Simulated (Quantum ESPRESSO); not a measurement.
# The valence band of CdSe as photoemission sees it, part 2 of 10

Aim: the valence spectrum of CdSe from He I to hard X-rays, and which orbitals make each feature. Spin–orbit coupling is left out of the bands throughout.

Quantum ESPRESSO 7.5; DFT, PBEsol, plane waves, ultrasoft GBRV pseudopotentials, scalar-relativistic.

So far. Step 2 (The base run: self-consistent run): At this level the gap is 0.40 eV on the k-mesh of the self-consistent run, which can miss the band edges.

### Step 3. The base run: levels for the DOS

The levels for the density of states are solved on the fixed potential, without another SCF cycle.

The input, nscf.in:

```
&control
  calculation = 'nscf'
  prefix = 'pes'
  outdir = './tmp'
  pseudo_dir = './pp'
  verbosity = 'high'
/
&system
  ibrav = 0
  nat = 2
  ntyp = 2
  ecutwfc = 40.0
  ecutrho = 200.0
  occupations = 'smearing'
  nbnd = 17
  smearing = 'fd'
  degauss = 0.00147
/
&electrons
  conv_thr = 1.2e-08
  mixing_beta = 0.5
  electron_maxstep = 120
  diago_full_acc = .true.
/
ATOMIC_SPECIES
Cd 112.4140 cd_pbesol_v1.uspp.F.UPF
Se 78.9710 se_pbesol_v1.uspp.F.UPF
CELL_PARAMETERS angstrom
 0.000000000 3.070271199 3.070271199
 3.070271199 0.000000000 3.070271199
 3.070271199 3.070271199 0.000000000
ATOMIC_POSITIONS crystal
Cd 0.000000000 0.000000000 0.000000000
Se 0.250000000 0.250000000 0.250000000
K_POINTS automatic
12 12 12 0 0 0
```

On the command line:

```sh
$ OMP_NUM_THREADS=1 mpirun -n 4 pw.x -nk 4 -in nscf.in > nscf.out
```

The log of the run:

```text
[banner, memory and clock lines left out]
Program PWSCF v.7.5 starts

          URL

     Atomic positions and unit cell read from directory:
     ./tmp/pes.save/

     Message from routine setup:
     using ibrav=0 with symmetry is DISCOURAGED, use correct ibrav instead

     G-vector sticks info

     bravais-lattice index     =            0
     lattice parameter (alat)  =       8.2052  a.u.
     unit-cell volume          =     390.6221 (a.u.)^3
     number of atoms/cell      =            2
     number of atomic types    =            2
     number of electrons       =        18.00
     number of Kohn-Sham states=           17
     kinetic-energy cutoff     =      40.0000  Ry
     charge density cutoff     =     200.0000  Ry
     Exchange-correlation= SLA  PW   PSX  PSC
                           (   1   4  10   8   0   0   0)

     celldm(1)=   8.205227  celldm(2)=   0.000000  celldm(3)=   0.000000
     celldm(4)=   0.000000  celldm(5)=   0.000000  celldm(6)=   0.000000

     crystal axes: (cart. coord. in units of alat)
               a(1) = (   0.000000   0.707107   0.707107 )
               a(2) = (   0.707107   0.000000   0.707107 )
               a(3) = (   0.707107   0.707107   0.000000 )

     reciprocal axes: (cart. coord. in units 2 pi/alat)
               b(1) = ( -0.707107  0.707107  0.707107 )
               b(2) = (  0.707107 -0.707107  0.707107 )
               b(3) = (  0.707107  0.707107 -0.707107 )

     PseudoPot. # 1 for Cd read from file:
     ./pp/cd_pbesol_v1.uspp.F.UPF
     Pseudo is Ultrasoft + core correction, Zval = 12.0
     Generated by new atomic code, or converted to UPF format
     Using radial grid of  889 points,  6 beta functions with:
                l(1) =   0
                l(2) =   0
                l(3) =   1
                l(4) =   1
                l(5) =   2
                l(6) =   2
     Q(r) pseudized with  6 coefficients,  rinner =    1.000   1.000   1.000
                                                       1.000   1.000

     PseudoPot. # 2 for Se read from file:
     ./pp/se_pbesol_v1.uspp.F.UPF
     Pseudo is Ultrasoft + core correction, Zval =  6.0
     Generated by new atomic code, or converted to UPF format
     Using radial grid of  877 points,  6 beta functions with:
                l(1) =   0
                l(2) =   0
                l(3) =   1
                l(4) =   1
                l(5) =   2
                l(6) =   2
     Q(r) pseudized with  8 coefficients,  rinner =    1.300   1.300   1.300
                                                       1.300   1.300

     atomic species   valence    mass     pseudopotential
     Cd               12.00   112.41400     Cd( 1.00)
     Se                6.00    78.97100     Se( 1.00)

     24 Sym. Ops. (no inversion) found

                                    s                        frac. trans.

      isym =  1     identity

 cryst.   s( 1) = (     1          0          0      )
                  (     0          1          0      )
                  (     0          0          1      )

 cart.    s( 1) = (  1.0000000 -0.0000000  0.0000000 )
                  ( -0.0000000  1.0000000  0.0000000 )
                  ( -0.0000000  0.0000000  1.0000000 )

      isym =  2     180 deg rotation - cart. axis [0,0,1]

 cryst.   s( 2) = (     0          1         -1      )
                  (     1          0         -1      )
                  (     0          0         -1      )

 cart.    s( 2) = ( -1.0000000  0.0000000  0.0000000 )
                  (  0.0000000 -1.0000000  0.0000000 )
                  (  0.0000000 -0.0000000  1.0000000 )

      isym =  3     180 deg rotation - cart. axis [0,1,0]

 cryst.   s( 3) = (     0         -1          1      )
                  (     0         -1          0      )
                  (     1         -1          0      )

 cart.    s( 3) = ( -1.0000000 -0.0000000 -0.0000000 )
                  (  0.0000000  1.0000000 -0.0000000 )
                  (  0.0000000  0.0000000 -1.0000000 )

      isym =  4     180 deg rotation - cart. axis [1,0,0]

 cryst.   s( 4) = (    -1          0          0      )
                  (    -1          0          1      )
                  (    -1          1          0      )

 cart.    s( 4) = (  1.0000000  0.0000000 -0.0000000 )
                  ( -0.0000000 -1.0000000 -0.0000000 )
                  ( -0.0000000 -0.0000000 -1.0000000 )

      isym =  5     120 deg rotation - cart. axis [-1,-1,-1]

 cryst.   s( 5) = (     0          0          1      )
[...]
cart.    s( 5) = (  0.0000000  1.0000000 -0.0000000 )
[...]
isym =  6     120 deg rotation - cart. axis [-1,1,1]

 cryst.   s( 6) = (     1         -1          0      )
[...]
cart.    s( 6) = ( -0.0000000 -1.0000000 -0.0000000 )
[...]
isym =  7     120 deg rotation - cart. axis [1,1,-1]

 cryst.   s( 7) = (    -1          1          0      )
[...]
cart.    s( 7) = ( -0.0000000  1.0000000  0.0000000 )
[...]
isym =  8     120 deg rotation - cart. axis [1,-1,1]

 cryst.   s( 8) = (     0          0         -1      )
[...]
cart.    s( 8) = (  0.0000000 -1.0000000  0.0000000 )
[...]
isym =  9     120 deg rotation - cart. axis [1,1,1]

 cryst.   s( 9) = (     0          1          0      )
[...]
cart.    s( 9) = ( -0.0000000  0.0000000  1.0000000 )
[...]
isym = 10     120 deg rotation - cart. axis [-1,1,-1]

 cryst.   s(10) = (    -1          0          1      )
[...]
cart.    s(10) = (  0.0000000 -0.0000000  1.0000000 )
[...]
isym = 11     120 deg rotation - cart. axis [1,-1,-1]

 cryst.   s(11) = (     1          0         -1      )
[...]
cart.    s(11) = (  0.0000000  0.0000000 -1.0000000 )
[...]
isym = 12     120 deg rotation - cart. axis [-1,-1,1]

 cryst.   s(12) = (     0         -1          0      )
[...]
cart.    s(12) = ( -0.0000000 -0.0000000 -1.0000000 )
[...]
isym = 13     inv. 180 deg rotation - cart. axis [1,1,0]

 cryst.   s(13) = (     1          0         -1      )
[...]
cart.    s(13) = (  0.0000000 -1.0000000  0.0000000 )
[...]
isym = 14     inv. 180 deg rotation - cart. axis [1,-1,0]

 cryst.   s(14) = (     0          1          0      )
[...]
cart.    s(14) = ( -0.0000000  1.0000000  0.0000000 )
[...]
-7.6189  -2.9514  -2.9514  -2.9392  -2.6071  -2.6071   4.0855   4.7924
     4.7924   5.9245  10.5459  10.7798  10.7798  14.7176  15.3842  15.3842
    16.3592

     occupation numbers
     1.0000   1.0000   1.0000   1.0000   1.0000   1.0000   1.0000   1.0000
     1.0000   0.0000   0.0000   0.0000   0.0000   0.0000   0.0000   0.0000
     0.0000

          k = 0.1179 0.1179-0.1179 (  1678 PWs)   bands (ev):

    -7.5540  -2.9318  -2.9318  -2.8758  -2.6075  -2.6075   3.1283   4.6447
     4.6447   6.5898  10.4142  11.0017  11.0017  14.8969  14.8969  15.0965
    16.5050

     occupation numbers
     1.0000   1.0000   1.0000   1.0000   1.0000   1.0000   1.0000   1.0000
     1.0000   0.0000   0.0000   0.0000   0.0000   0.0000   0.0000   0.0000
     0.0000

          k = 0.1768 0.1768-0.1768 (  1657 PWs)   bands (ev):

    -7.4643  -2.9074  -2.9074  -2.7600  -2.6046  -2.6046   2.1972   4.4574
     4.4574   6.9724  10.6382  11.1975  11.1975  14.7248  14.8388  14.8388
    17.8857

     occupation numbers
     1.0000   1.0000   1.0000   1.0000   1.0000   1.0000   1.0000   1.0000
     1.0000   0.0000   0.0000   0.0000   0.0000   0.0000   0.0000   0.0000
     0.0000

          k = 0.2357 0.2357-0.2357 (  1670 PWs)   bands (ev):

[...]
19.0083

     occupation numbers
[...]
0.0000

          k = 0.2946 0.2946-0.2946 (  1673 PWs)   bands (ev):

[...]
18.1844

     occupation numbers
[...]
0.0000

          k =-0.3536-0.3536 0.3536 (  1676 PWs)   bands (ev):

[...]
17.5901

     occupation numbers
[...]
0.0000

          k = 0.1179 0.0000-0.0000 (  1679 PWs)   bands (ev):

[...]
16.9492

     occupation numbers
[...]
0.0000

          k = 0.1768 0.0589-0.0589 (  1683 PWs)   bands (ev):

[...]
occupation numbers
[...]
k = 0.2357 0.1179-0.1179 (  1664 PWs)   bands (ev):

[...]
occupation numbers
[...]
k = 0.2946 0.1768-0.1768 (  1667 PWs)   bands (ev):

[...]
occupation numbers
[...]
k = 0.3536 0.2357-0.2357 (  1662 PWs)   bands (ev):

[...]
occupation numbers
[...]
k =-0.2946-0.4125 0.4125 (  1672 PWs)   bands (ev):

[...]
occupation numbers
[...]
k =-0.2357-0.3536 0.3536 (  1673 PWs)   bands (ev):

[...]
occupation numbers
[...]
k =-0.1768-0.2946 0.2946 (  1661 PWs)   bands (ev):

[...]
occupation numbers
[...]
k =-0.1179-0.2357 0.2357 (  1666 PWs)   bands (ev):

[...]
occupation numbers
[...]
k =-0.0589-0.1768 0.1768 (  1669 PWs)   bands (ev):

[...]
k =-0.0000-0.1179 0.1179 (  1687 PWs)   bands (ev):

[...]
k = 0.2357 0.0000-0.0000 (  1672 PWs)   bands (ev):

[...]
k = 0.2946 0.0589-0.0589 (  1665 PWs)   bands (ev):

[...]
k = 0.3536 0.1179-0.1179 (  1663 PWs)   bands (ev):

[...]
k = 0.4125 0.1768-0.1768 (  1662 PWs)   bands (ev):

[...]
k =-0.2357-0.4714 0.4714 (  1669 PWs)   bands (ev):

[...]
k =-0.1768-0.4125 0.4125 (  1679 PWs)   bands (ev):

[...]
k =-0.1179-0.3536 0.3536 (  1664 PWs)   bands (ev):

[...]
k =-0.0589-0.2946 0.2946 (  1661 PWs)   bands (ev):

[...]
k = 0.0000-0.2357 0.2357 (  1664 PWs)   bands (ev):

[...]
k = 0.3536 0.0000 0.0000 (  1700 PWs)   bands (ev):

[...]
k = 0.4125 0.0589-0.0589 (  1672 PWs)   bands (ev):

[...]
k = 0.4714 0.1179-0.1179 (  1664 PWs)   bands (ev):

[...]
k =-0.1768-0.5303 0.5303 (  1667 PWs)   bands (ev):

[...]
k =-0.1179-0.4714 0.4714 (  1680 PWs)   bands (ev):

[...]
k =-0.0589-0.4125 0.4125 (  1664 PWs)   bands (ev):

[...]
k = 0.0000-0.3536 0.3536 (  1658 PWs)   bands (ev):

[...]
k = 0.4714 0.0000-0.0000 (  1668 PWs)   bands (ev):

[...]
k = 0.5303 0.0589-0.0589 (  1673 PWs)   bands (ev):

[...]
k =-0.1179-0.5893 0.5893 (  1674 PWs)   bands (ev):

[...]
k =-0.0589-0.5303 0.5303 (  1666 PWs)   bands (ev):

[...]
k = 0.5893 0.0000-0.0000 (  1668 PWs)   bands (ev):

[...]
k = 0.0000-0.5893 0.5893 (  1672 PWs)   bands (ev):

[...]
k =-0.7071 0.0000 0.0000 (  1660 PWs)   bands (ev):

[...]
k = 0.2357 0.1179 0.0000 (  1672 PWs)   bands (ev):

[...]
k = 0.2946 0.1768-0.0589 (  1671 PWs)   bands (ev):

[...]
k = 0.3536 0.2357-0.1179 (  1670 PWs)   bands (ev):

[...]
k = 0.3536 0.1179 0.0000 (  1670 PWs)   bands (ev):

[...]
k = 0.4125 0.1768-0.0589 (  1669 PWs)   bands (ev):

[...]
k = 0.0000-0.2357 0.3536 (  1677 PWs)   bands (ev):

[...]
k = 0.4714 0.1179-0.0000 (  1668 PWs)   bands (ev):

[...]
k =-0.1179-0.5893 0.7071 (  1672 PWs)   bands (ev):

[...]
k =-0.0589-0.5303 0.6482 (  1671 PWs)   bands (ev):

[...]
k =-0.0000-0.4714 0.5893 (  1664 PWs)   bands (ev):

[...]
k =-0.7071 0.1179-0.0000 (  1678 PWs)   bands (ev):

[...]
k =-0.2357-0.4714 0.7071 (  1669 PWs)   bands (ev):

[...]
occupation numbers
[...]
k =-0.1768-0.4125 0.6482 (  1669 PWs)   bands (ev):

[...]
occupation numbers
[...]
k =-0.1179-0.3536 0.5893 (  1670 PWs)   bands (ev):

[...]
occupation numbers
[...]
k =-0.1179-0.4714 0.7071 (  1666 PWs)   bands (ev):

[...]
occupation numbers
[...]
k =-0.0589-0.4125 0.6482 (  1667 PWs)   bands (ev):

[...]
18.5157

     occupation numbers
[...]
0.0000

          k = 0.0000-0.3536 0.5893 (  1669 PWs)   bands (ev):

[...]
18.4973

     occupation numbers
[...]
0.0000

          k =-0.7071 0.2357 0.0000 (  1668 PWs)   bands (ev):

    -7.1691  -2.7826  -2.7650  -2.6665  -2.5805  -2.1869   0.9003   2.7661
     2.7784   9.1100   9.3244  12.2353  12.7134  15.0094  17.4335  17.5887
    17.8021

     occupation numbers
     1.0000   1.0000   1.0000   1.0000   1.0000   1.0000   1.0000   1.0000
     1.0000   0.0000   0.0000   0.0000   0.0000   0.0000   0.0000   0.0000
     0.0000

          k =-0.7071 0.3536 0.0000 (  1648 PWs)   bands (ev):

    -7.1693  -2.7835  -2.7789  -2.6392  -2.6021  -2.1595   0.9265   2.6749
     2.6971   9.6938   9.9569  11.1412  12.3155  15.0777  17.2488  17.6939
    17.8372

     occupation numbers
     1.0000   1.0000   1.0000   1.0000   1.0000   1.0000   1.0000   1.0000
     1.0000   0.0000   0.0000   0.0000   0.0000   0.0000   0.0000   0.0000
     0.0000

     the Fermi energy is     5.0625 ev
     (compare with:     5.0592 eV, computed in scf)

     XML data file, pseudopotentials, collected wavefunctions

                                        0.00s GPU  (    1015 calls)
```

Wall time 14 s (4 MPI ranks of Arm Neoverse V2, shared host).

Numbers from this step:

| Property | Result |
| --- | --- |
| Fermi energy | 5.062 eV |

[end of part 2 of 10]

[Logs are printed without paths, hosts, clocks, repeated set-up lines and the standing remarks that a program may print on its own settings, such as how far it seeks lower states.]

[Hosts, paths, dates, database ids (printed as entryN), source tags and the programs' standing remarks are cut or masked in the printed files.]

[Maps of the electrostatic potential energy from the unnamed code leave out the sawtooth potential of an applied field or a dipole correction, so their vacuum need not be flat; work functions include it.]

[Peak lists hold at most the 14 tallest peaks of each spectrum; further lines can be left out.]
